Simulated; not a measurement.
# Thickness series of a Ag/MgO/Au junction

Aim: the conductance of Ag/MgO/Au junctions as the barrier thickens. The lower electrode is Ag fcc(001), the upper one Au fcc(001); the barrier is MgO rock salt(001) (non-polar). In the first transport cell, after relaxation, the nearest pair of electrode and barrier is Ag–O at 2.54 Å, along the normal, at the lower face and Au–Mg at 3.16 Å, along the normal, at the upper one. All share a net of side 3.005 Å, which strains the lower electrode by +2.4 %, the upper one by +2.2 % and the barrier by +0.0 %, against typed lattice constants near PBE's. The first steps treat the bulk electrodes alone.

Method: PBE DFT, plane waves, PAW files, in the first sound run; inputs show where later runs differ.

Report form: the programs' logs are mostly left out.

### Step 1. Set-up

It takes space group I4/mmm (No. 139, tetragonal). Conventional cell: a = 3.005 Å, b = 3.005 Å, c = 4.080 Å, α = 90.00°, β = 90.00°, γ = 90.00°. Ag has 12 Ag at 2.95 to 3.00 Å nearest.

### Step 2. The strained electrode, electrode Ag fcc(001)

The electrode is held to the junction's net and relaxed along the normal; its spacing is used for the ideal lead layers.

input.yaml reads:

```yaml
crystal:
  lattice:
    - [3.005, 0.0, 0.0]
    - [0.0, 3.005, 0.0]
    - [0.0, 0.0, 4.0802017715]
  atoms:
    - { symbol: Ag, position: [0.0, 0.0, 0.0] }
    - { symbol: Ag, position: [0.5, 0.5, 0.5] }
kpoints:
  mp_grid: { grid: [12, 12, 8] }
scf:
  occupations: { method: fermi_dirac, width: 0.1 }
  max_iter: 150
hamiltonian:
  xc: pbe
relax:
  f_tol: 0.01
  max_steps: 40
  cell: { fix: [a, b, angles] }
```

The run is started by

```sh
> dft run input.yaml --threads 4 --pin off --max-ram 12288MiB --backend cpu --events-out ev --progress --plain --runs-dir out
```

Wall time 4 s (4 threads of AMD EPYC 7R43, shared host); peak memory 0.47 GiB.

Relaxation path:

| step | energy less that of the first step (eV) | largest force component (eV/Å) | pressure (GPa) | volume (Å³) |
| --- | --- | --- | --- | --- |
| 1 | 0.0000 | 0.0000 | -2.66 | 36.84 |
| 2 | -0.0063 | 0.0000 | -0.80 | 36.02 |
| 3* | -0.0060 | 0.0000 | -0.79 | 36.02 |

Relaxation steps marked * repeat the geometry before them on a plane-wave basis chosen anew for their cell, so energy and pressure can jump there.

The run keeps the 32 symmetry operations that it works with, so distortions that break them were not tested.

| conventional cell, symmetrised | before | after | change |
| --- | --- | --- | --- |
| a (Å) | 3.005 | 3.005 | +0.0 % |
| b (Å) | 3.005 | 3.005 | +0.0 % |
| c (Å) | 4.080 | 3.989 | -2.2 % |
| volume (Å³/atom) | 18.42 | 18.01 | -2.2 % |

The relaxed structure:

```cif
data_structure
_symmetry_space_group_name_H-M 'P 1'
_symmetry_Int_Tables_number 1
_cell_length_a 3.0050
_cell_length_b 3.0050
_cell_length_c 3.9888
_cell_angle_alpha 90.000
_cell_angle_beta 90.000
_cell_angle_gamma 90.000
_cell_volume 36.02
loop_
_atom_site_label
_atom_site_type_symbol
_atom_site_fract_x
_atom_site_fract_y
_atom_site_fract_z
_atom_site_occupancy
Ag1 Ag 0.00000 0.00000 0.00000 1
Ag2 Ag 0.50000 0.50000 0.50000 1
```

Numbers from this step:

```
free energy  : -15181.1111 eV
Fermi energy : 16.20 eV
pressure     : -0.7920 GPa
```

The cell shrank by 2.2 % in volume.

### Step 3. Layer spacing of the electrode, electrode Au fcc(001)

System of this step: Au. It takes space group I4/mmm (No. 139, tetragonal). The conventional cell has a = 3.005 Å, b = 3.005 Å, c = 4.097 Å, α = 90.00°, β = 90.00°, γ = 90.00°. Nearest to Au lie 12 Au at 2.95 to 3.00 Å.

input.yaml, the sections that differ from step 2:

```yaml
crystal:
  lattice:
    - [3.005, 0.0, 0.0]
    - [0.0, 3.005, 0.0]
    - [0.0, 0.0, 4.0972017715]
  atoms:
    - { symbol: Au, position: [0.0, 0.0, 0.0] }
    - { symbol: Au, position: [0.5, 0.5, 0.5] }
# kpoints, scf, hamiltonian, relax: as in step 2
```

Elapsed: 4.1 s, on 4 threads; peak memory 0.47 GiB; 15 s of CPU time.

The steps of the relaxation:

| step | energy less that of the first step (eV) | largest force component (eV/Å) | pressure (GPa) | volume (Å³) |
| --- | --- | --- | --- | --- |
| 1 | 0.0000 | 0.0000 | -3.67 | 37.00 |
| 2 | -0.0087 | 0.0000 | 1.47 | 35.61 |
| 3 | -0.0115 | 0.0000 | -0.56 | 36.11 |
| 4 | -0.0116 | 0.0000 | -0.41 | 36.07 |
| 5* | -0.0113 | 0.0000 | -0.40 | 36.07 |

Relaxation steps marked * repeat the geometry before them on a plane-wave basis chosen anew for their cell, so energy and pressure can jump there.

The run keeps the 32 symmetry operations that it works with, so distortions that break them were not tested.

| conventional cell, symmetrised | before | after | change |
| --- | --- | --- | --- |
| a (Å) | 3.005 | 3.005 | +0.0 % |
| b (Å) | 3.005 | 3.005 | +0.0 % |
| c (Å) | 4.097 | 3.994 | -2.5 % |
| volume (Å³/atom) | 18.50 | 18.04 | -2.5 % |

The relaxed structure:

```cif
data_structure
_symmetry_space_group_name_H-M 'P 1'
_symmetry_Int_Tables_number 1
_cell_length_a 3.0050
_cell_length_b 3.0050
_cell_length_c 3.9945
_cell_angle_alpha 90.000
_cell_angle_beta 90.000
_cell_angle_gamma 90.000
_cell_volume 36.07
loop_
_atom_site_label
_atom_site_type_symbol
_atom_site_fract_x
_atom_site_fract_y
_atom_site_fract_z
_atom_site_occupancy
Au1 Au 0.00000 0.00000 0.00000 1
Au2 Au 0.50000 0.50000 0.50000 1
```

This step gave:

- free energy: -26298.6639 eV
- Fermi energy: 19.12 eV
- pressure: -0.4028 GPa

The cell shrank by 2.5 % in volume.

### Step 4. Relaxing the interfaces

System of this step: Ag/MgO/Au. The cell holds 16 atoms: 4 Ag, 4 O, 4 Mg and 4 Au. Its edges and angles: a = 3.005 Å, b = 3.005 Å, c = 39.621 Å, α = 90.0°, β = 90.0°, γ = 90.0°. Vacuum lies along c.

The starting distances are typed guesses, too rough for a quantity that is exponential in distance. A short slab in vacuum serves: only the barrier and the layers next to it are taken over, and later cells can add or drop layers in the barrier's middle. The dipole correction removes the field that unlike faces would set up across the vacuum.

input.yaml reads:

```yaml
crystal:
  lattice:
    - [3.005, 0.0, 0.0]
    - [0.0, 3.005, 0.0]
    - [0.0, 0.0, 39.621407972]
  atoms:
    - { symbol: Ag, position: [0.5, 0.5, 0.2019110478] }
    - { symbol: Ag, position: [0.0, 0.0, 0.2534009113] }
    - { symbol: Ag, position: [0.5, 0.5, 0.3048907747] }
    - { symbol: Ag, position: [0.0, 0.0, 0.3563806381] }
    - { symbol: O, position: [0.0, 0.0, 0.4108966211] }
    - { symbol: Mg, position: [0.5, 0.5, 0.4108966211] }
    - { symbol: O, position: [0.5, 0.5, 0.4645317894] }
    - { symbol: Mg, position: [0.0, 0.0, 0.4645317894] }
    - { symbol: O, position: [0.0, 0.0, 0.5181669577] }
    - { symbol: Mg, position: [0.5, 0.5, 0.5181669577] }
    - { symbol: O, position: [0.5, 0.5, 0.571802126] }
    - { symbol: Mg, position: [0.0, 0.0, 0.571802126] }
    - { symbol: Au, position: [0.0, 0.0, 0.6429757704] }
    - { symbol: Au, position: [0.5, 0.5, 0.6946801643] }
    - { symbol: Au, position: [0.0, 0.0, 0.7463845582] }
    - { symbol: Au, position: [0.5, 0.5, 0.7980889522] }
kpoints:
  mp_grid: { grid: [8, 8, 1] }
scf:
  occupations: { method: fermi_dirac, width: 0.1 }
  max_iter: 150
hamiltonian:
  xc: pbe
efield:
  axis: 3
  dipole_correction: true
relax:
  f_tol: 0.04
  max_steps: 60
output:
  forces: true
```

It took 60 s on 4 threads; peak memory 1.5 GiB.

Step by step:

| step | energy less that of the first step (eV) | largest force component (eV/Å) |
| --- | --- | --- |
| 1 | 0.0000 | 1.9892 |
| 2 | -0.2989 | 0.6169 |
| 3 | -0.4021 | 0.1627 |
| 4 | -0.4168 | 0.1543 |
| 5 | -0.4162 | 0.2216 |
| 6 | -0.4201 | 0.0128 |

Relaxation step 5 was tried and not accepted.

The run keeps the 8 symmetry operations that it works with, so distortions that break them were not tested.

The atoms that moved most (Å):

| atom | dx | dy | dz | length |
| --- | --- | --- | --- | --- |
| Ag4 | 0.000 | 0.000 | -0.410 | 0.410 |
| Au13 | 0.000 | 0.000 | 0.397 | 0.397 |
| Ag3 | 0.000 | 0.000 | -0.327 | 0.327 |
| Au14 | 0.000 | 0.000 | 0.318 | 0.318 |
| Ag2 | 0.000 | 0.000 | -0.301 | 0.301 |
| Au15 | 0.000 | 0.000 | 0.265 | 0.265 |
| Ag1 | 0.000 | 0.000 | -0.213 | 0.213 |
| Au16 | 0.000 | 0.000 | 0.171 | 0.171 |

Numbers from this step:

- free energy: -92933.4202 eV
- Fermi energy: 7.369 eV
- work function, upper face: 4.966 eV
- work function, lower face: 4.301 eV
- dipole moment: -0.03321 e·Å
- dipole field: -0.01679 V/Å

The largest force component on a free atom ends at 0.013 eV/Å. The work functions of the outer faces are 4.30 and 4.97 eV.

### Step 5. T(E) of the junction

This step: PBE DFT, plane waves, PAW files; ballistic transmission by layer matching between semi-infinite leads.

System of this step: Ag/MgO/Au. The cell holds 24 atoms: 8 Ag, 4 O, 4 Mg and 8 Au. Cell: a = 3.005 Å, b = 3.005 Å, c = 54.039 Å, α = 90.0°, β = 90.0°, γ = 90.0°. Regions: left electrode, 8 atoms (8 Ag); barrier, 8 atoms (4 O and 4 Mg); right electrode, 8 atoms (8 Au). Vacuum lies along c.

The relaxed core is set between ideal electrode layers (this cell holds 4 atomic planes between the electrodes; where that differs from the relaxed slab, whole periods were copied in or cut out without a new relaxation), which the solver continues as semi-infinite leads. A wide energy window on a coarse mesh (12×12) shows where the Fermi level lies against the barrier's bands; the projected density of states shows how far the metals' states reach in.

input.yaml reads:

```yaml
crystal:
  lattice:
    - [3.005, 0.0, 0.0]
    - [0.0, 3.005, 0.0]
    - [0.0, 0.0, 54.0391975278]
  atoms:
    - { symbol: Ag, position: [0.5, 0.5, 0.1295356023] }
    - { symbol: Ag, position: [0.0, 0.0, 0.1664421132] }
    - { symbol: Ag, position: [0.5, 0.5, 0.2033486241] }
    - { symbol: Ag, position: [0.0, 0.0, 0.240255135] }
    - { symbol: Ag, position: [0.5, 0.5, 0.277161646] }
    - { symbol: Ag, position: [0.0, 0.0, 0.3140681569] }
    - { symbol: Ag, position: [0.5, 0.5, 0.3509746678] }
    - { symbol: Ag, position: [0.0, 0.0, 0.3872020533] }
    - { symbol: O, position: [0.0, 0.0, 0.434156913] }
    - { symbol: Mg, position: [0.5, 0.5, 0.4350703521] }
    - { symbol: O, position: [0.5, 0.5, 0.47367671] }
    - { symbol: Mg, position: [0.0, 0.0, 0.4747790907] }
    - { symbol: O, position: [0.0, 0.0, 0.5131851798] }
    - { symbol: Mg, position: [0.5, 0.5, 0.5142888303] }
    - { symbol: O, position: [0.5, 0.5, 0.552836151] }
    - { symbol: Mg, position: [0.0, 0.0, 0.5537676965] }
    - { symbol: Au, position: [0.0, 0.0, 0.6122627151] }
    - { symbol: Au, position: [0.5, 0.5, 0.6487102447] }
    - { symbol: Au, position: [0.0, 0.0, 0.6856692702] }
    - { symbol: Au, position: [0.5, 0.5, 0.7226282957] }
    - { symbol: Au, position: [0.0, 0.0, 0.7595873212] }
    - { symbol: Au, position: [0.5, 0.5, 0.7965463467] }
    - { symbol: Au, position: [0.0, 0.0, 0.8335053722] }
    - { symbol: Au, position: [0.5, 0.5, 0.8704643977] }
kpoints:
  mp_grid: { grid: [10, 10, 1] }
scf:
  occupations: { method: fermi_dirac, width: 0.1 }
  max_iter: 150
hamiltonian:
  xc: pbe
output:
  transmission:
    kmesh: [12, 12]
    e_range: [-4, 2]
    de: 0.1
    leads: [[3, 4], [20, 21]]
  dos: { projected: true, e_range: [-6, 5], de: 0.05 }
  write_potential: true
  write_density: true
  volumetric_format: npy
  elf: true
```

Wall time 2.5 min (4 threads); peak memory 3.9 GiB; 9.5 min of CPU time.

Numbers from this step:

```yaml
free_energy: -175892.9500 eV
fermi_energy: 10.77 eV
level_to_which_the_leads_are_filled: 0 eV from the Fermi level
transmission_at_the_fermi_level_a_spin_zone_mean: 5.80e-4
channels_of_the_lower_lead: 1.007
channels_of_the_upper_lead: 1.007
potential_step_in_the_lower_lead: 4.9 meV
potential_step_in_the_upper_lead: 13.5 meV
```

One spin. The transmission, zone mean by energy, zero at the Fermi level:

energy (eV), log10 transmission, zone mean and a bar from the least value:
```
    -4.00       -0.8 ##########################
    -3.70       -1.1 #######################
    -3.40       -0.6 ############################
    -3.10       -0.4 ##############################
    -2.90       -0.7 ###########################
    -2.80       -0.7 ###########################
    -2.60       -0.7 ###########################
    -2.30       -0.9 #########################
    -2.00       -1.3 ####################
    -1.70       -1.4 ####################
    -1.40       -2.6 #######
    -1.10       -2.9 ###
    -0.90       -3.1 ##
    -0.60       -3.2 #
    -0.30       -3.2 
     0.00       -3.2 
     0.30       -3.2 #
     0.60       -3.1 ##
     0.90       -2.9 ###
     1.10       -2.8 ####
     1.40       -2.6 ######
     1.70       -2.4 #########
     2.00       -2.5 ########
```

One spin. The open channels, zone mean by energy, zero at the Fermi level:

| energy (eV) | lower lead | upper lead |
| --- | --- | --- |
| -4.00 | 2.36 | 2.14 |
| -3.70 | 2.72 | 1.94 |
| -3.40 | 2.53 | 2.35 |
| -3.10 | 2.33 | 2.52 |
| -2.90 | 1.62 | 2.17 |
| -2.60 | 0.535 | 2.25 |
| -2.30 | 0.535 | 2.25 |
| -2.00 | 0.646 | 2.32 |
| -1.70 | 0.701 | 1.09 |
| -1.40 | 0.757 | 0.812 |
| -1.10 | 0.757 | 0.812 |
| -0.90 | 0.812 | 0.812 |
| -0.60 | 0.896 | 0.840 |
| -0.30 | 0.951 | 0.951 |
| 0.00 | 1.01 | 1.01 |
| 0.30 | 0.951 | 1.01 |
| 0.60 | 1.01 | 1.09 |
| 0.90 | 1.09 | 1.16 |
| 1.10 | 1.03 | 1.16 |
| 1.40 | 0.993 | 0.993 |
| 1.70 | 1.05 | 1.05 |
| 2.00 | 0.965 | 1.15 |

Transmission over k1 and k2. At 0.0000 eV from the Fermi level; zeros and values more than six decades under the largest are shown at that floor.

log10 of the mean of each cell; the least values stand at a floor. Values, 12 rows by 12 columns:
```
-7.6 -7.6 -6.1 -5.9 -7.6 -5.2 -4.7 -5.2 -7.6 -5.9 -6.1 -7.6
-7.6 -6.1 -7.5 -6.6 -5.5 -4.4 -4.1 -4.4 -5.5 -6.6 -7.5 -6.1
-6.1 -5.9 -6.6 -6.2 -5.2 -4.2 -3.9 -4.2 -5.2 -6.2 -6.6 -5.9
-6.4 -7.6 -5.5 -5.2 -6.0 -3.9 -3.5 -3.9 -6.0 -5.2 -5.5 -7.6
-4.5 -5.2 -4.4 -4.2 -3.9 -2.5 -2.0 -2.5 -3.9 -4.2 -4.4 -5.2
-7.6 -4.7 -4.1 -3.9 -3.5 -2.0 -1.6 -2.0 -3.5 -3.9 -4.1 -4.7
-4.5 -5.2 -4.4 -4.2 -3.9 -2.5 -2.0 -2.5 -3.9 -4.2 -4.4 -5.2
-6.4 -7.6 -5.5 -5.2 -6.0 -3.9 -3.5 -3.9 -6.0 -5.2 -5.5 -7.6
-6.1 -5.9 -6.6 -6.2 -5.2 -4.2 -3.9 -4.2 -5.2 -6.2 -6.6 -5.9
-7.6 -6.1 -7.5 -6.6 -5.5 -4.4 -4.1 -4.4 -5.5 -6.6 -7.5 -6.1
-7.6 -7.6 -6.1 -5.9 -7.6 -5.2 -4.7 -5.2 -7.6 -5.9 -6.1 -7.6
-7.6 -7.6 -7.6 -6.1 -6.4 -4.5 -7.6 -4.5 -6.4 -6.1 -7.6 -7.6
```
Columns: k1 (b1) from -0.5 to 0.417; rows upwards: k2 (b2) from -0.5 to 0.417.

Open channels of the lower lead over k1 and k2. At 0.0000 eV from the Fermi level.

Ten even steps from '_' (0.00) to '@' (2.00):
```
__++++++++++++++++++++++
__++++++++++++++++++++++
@@++++++++++++++++++++++
@@++++++++++++++++++++++
@@++++++++++++++++++++++
__++++++++++++++++++++++
@@++++++++++++++++++++++
@@++++++++++++++++++++++
@@++++++++++++++++++++++
__++++++++++++++++++++++
__++++++++++++++++++++++
______@@@@@@__@@@@@@____
```
Columns: k1 (b1) from -0.5 to 0.417; rows upwards: k2 (b2) from -0.5 to 0.417.

Open channels of the upper lead over k1 and k2. At 0.0000 eV from the Fermi level.

Values, 12 rows by 12 columns:
```
0.00 1.00 1.00 1.00 1.00 1.00 1.00 1.00 1.00 1.00 1.00 1.00
0.00 1.00 1.00 1.00 1.00 1.00 1.00 1.00 1.00 1.00 1.00 1.00
2.00 1.00 1.00 1.00 1.00 1.00 1.00 1.00 1.00 1.00 1.00 1.00
2.00 1.00 1.00 1.00 1.00 1.00 1.00 1.00 1.00 1.00 1.00 1.00
2.00 1.00 1.00 1.00 1.00 1.00 1.00 1.00 1.00 1.00 1.00 1.00
0.00 1.00 1.00 1.00 1.00 1.00 1.00 1.00 1.00 1.00 1.00 1.00
2.00 1.00 1.00 1.00 1.00 1.00 1.00 1.00 1.00 1.00 1.00 1.00
2.00 1.00 1.00 1.00 1.00 1.00 1.00 1.00 1.00 1.00 1.00 1.00
2.00 1.00 1.00 1.00 1.00 1.00 1.00 1.00 1.00 1.00 1.00 1.00
0.00 1.00 1.00 1.00 1.00 1.00 1.00 1.00 1.00 1.00 1.00 1.00
0.00 1.00 1.00 1.00 1.00 1.00 1.00 1.00 1.00 1.00 1.00 1.00
0.00 0.00 0.00 2.00 2.00 2.00 0.00 2.00 2.00 2.00 0.00 0.00
```
Columns: k1 (b1) from -0.5 to 0.417; rows upwards: k2 (b2) from -0.5 to 0.417.

Projected DOS an atom over height of the atomic layer and energy from the Fermi level. Layers: Ag Ag Ag Ag Ag Ag Ag Ag MgO MgO MgO MgO Au Au Au Au Au Au Au Au; projections on atoms miss part of the total, and the computed bands can run out at the top of the range; a column is the mean of 2 neighbouring layers, the last of those left over.

Values in states/eV, 22 rows by 10 columns, each cell a mean:
```
0.08 0.12 0.13 0.10 0.07 0.07 0.08 0.12 0.11 0.07
0.10 0.17 0.20 0.15 0.06 0.06 0.07 0.13 0.11 0.06
0.13 0.13 0.14 0.17 0.04 0.03 0.08 0.18 0.17 0.09
0.18 0.10 0.12 0.21 0.04 0.02 0.10 0.14 0.16 0.15
0.21 0.10 0.08 0.07 0.03 0.02 0.18 0.23 0.25 0.26
0.12 0.11 0.10 0.10 0.04 0.02 0.22 0.21 0.21 0.25
0.16 0.15 0.14 0.14 0.03 0.02 0.25 0.21 0.20 0.21
0.18 0.16 0.15 0.15 0.02 0.02 0.21 0.19 0.19 0.22
0.22 0.16 0.15 0.18 0.03 0.01 0.24 0.21 0.21 0.25
0.22 0.16 0.17 0.19 0.02 0.01 0.25 0.19 0.20 0.26
0.24 0.19 0.20 0.21 0.02 0.02 0.28 0.24 0.24 0.28
0.26 0.25 0.25 0.23 0.02 0.04 0.29 0.31 0.31 0.30
0.21 0.21 0.21 0.18 0.03 0.22 0.35 0.33 0.33 0.42
0.23 0.21 0.20 0.20 0.09 1.03 1.53 1.42 1.46 1.85
0.26 0.29 0.29 0.52 0.76 1.10 2.63 2.27 2.20 3.05
1.43 1.68 1.68 1.56 1.16 0.89 2.56 1.99 1.98 2.59
4.35 3.27 3.31 3.39 0.85 0.56 2.44 2.16 2.24 2.39
3.68 3.46 3.36 3.30 0.55 0.38 2.57 2.12 2.08 2.44
3.70 3.46 3.49 3.82 0.45 0.47 2.26 2.57 2.64 2.04
2.85 2.96 2.99 3.03 0.48 0.68 2.01 2.38 2.27 1.98
2.98 2.66 2.72 3.05 0.86 0.38 1.64 1.45 1.48 1.78
1.36 2.76 2.70 1.90 0.51 0.07 1.71 1.81 1.85 1.32
```
Columns: height of the atomic layer (Å) from 8 to 46.0 (not evenly spaced); rows upwards: energy from the Fermi level (eV) from -6 to 5.

Electrostatic potential energy in the ca plane at fractional y = 0.000, with atoms of Ag and O and Mg and Au within 0.2 Å of it. With pseudopotentials it is smooth inside the atoms' cores, unlike the true potential.

Values in eV, 5 rows by 16 columns, each cell a mean:
```
 13  11 -18 -13  13  11 -19 -12   9 -20   7 -29   1 -16   4 -19
 13  13   4   6  13  13   4   7  13  12  12   6  11  12  13   8
 12  13  12  12  12  13  11  12  13  12  12  11  12  12  13  12
 13  12  -3   0  13  12  -3   1  13   6  11  -1   9   8  12   2
 13  11 -22 -17  13  11 -23 -15   7 -30   5 -37  -3 -26   0 -26
```
Columns run along c (16.0 Å, from fractional 0.26 to 0.56 of the cell; values clipped at the 3rd and 97th percentile), rows up along a (3.0 Å). Atoms in or near the plane, at fractional coordinates: Ag at (0.31, 0.00), Ag at (0.39, 0.00), O at (0.43, 0.00), Mg at (0.47, 0.00), O at (0.51, 0.00), Mg at (0.55, 0.00).

ELF in the ca plane at fractional y = 0.000, with atoms of Ag and O and Mg and Au within 0.2 Å of it. It is the smooth field of the valence electrons, not physical close to the nuclei.

Ten even steps from '0' (0.03) to '9' (0.82), each cell a mean:
```
12478852111124787512797894043413987993143410
11246532111122465311699973012102799972012100
11122211111111222211256531000000356520000000
12111112111122111110001000000000001000000000
11111111111111111110123210000000123210000000
11234321111112344211479851000001588851000000
11367642111123676411799984034313999983034300
12479863111125798522884795142323974893142420
```
Columns run along c (16.0 Å, from fractional 0.29 to 0.58 of the cell), rows up along a (3.0 Å). Atoms in or near the plane, at fractional coordinates: Ag at (0.31, 0.00), Ag at (0.39, 0.00), O at (0.43, 0.00), Mg at (0.47, 0.00), O at (0.51, 0.00), Mg at (0.55, 0.00).

Valence density in the ca plane at fractional y = 0.000, with atoms of Ag and O and Mg and Au within 0.2 Å of it. It is the smooth field of the valence electrons, not physical close to the nuclei.

Ten steps, logarithmic in the rise over the least value, from '0' (0 e/Å³) to '9' (25 e/Å³), each cell a mean:
```
01478852000014788521256631169731366531278720
01246531000012565310134320013200234310023200
00112210000001122100011100000000011100000000
00001000000000010000000000000000000000000000
00011110000000111000000000000000000000000000
00134321000011343200122210001000122210001000
01367742000013677411245531146521255421156510
01489862000015898621367641279841367631289820
```
Columns run along c (16.0 Å, from fractional 0.29 to 0.58 of the cell), rows up along a (3.0 Å). Atoms in or near the plane, at fractional coordinates: Ag at (0.31, 0.00), Ag at (0.39, 0.00), O at (0.43, 0.00), Mg at (0.47, 0.00), O at (0.51, 0.00), Mg at (0.55, 0.00).

At the Fermi level the transmission is 5.8e-4, as a zone mean for one spin on this coarse mesh. At the Fermi level the layers of this cell's barrier hold from 0.0029 to 0.039 states an eV and atom. In the worse lead the potential repeats within 14 meV, which the program lets pass.

(Continued in part 2 of 3.)

[Logs are printed without paths, hosts, clocks, repeated set-up lines and the standing remarks that a program may print on its own settings, such as how far it seeks lower states.]

[Hosts, paths, dates, database ids (printed as entryN), source tags and the programs' standing remarks are cut or masked in the printed files.]
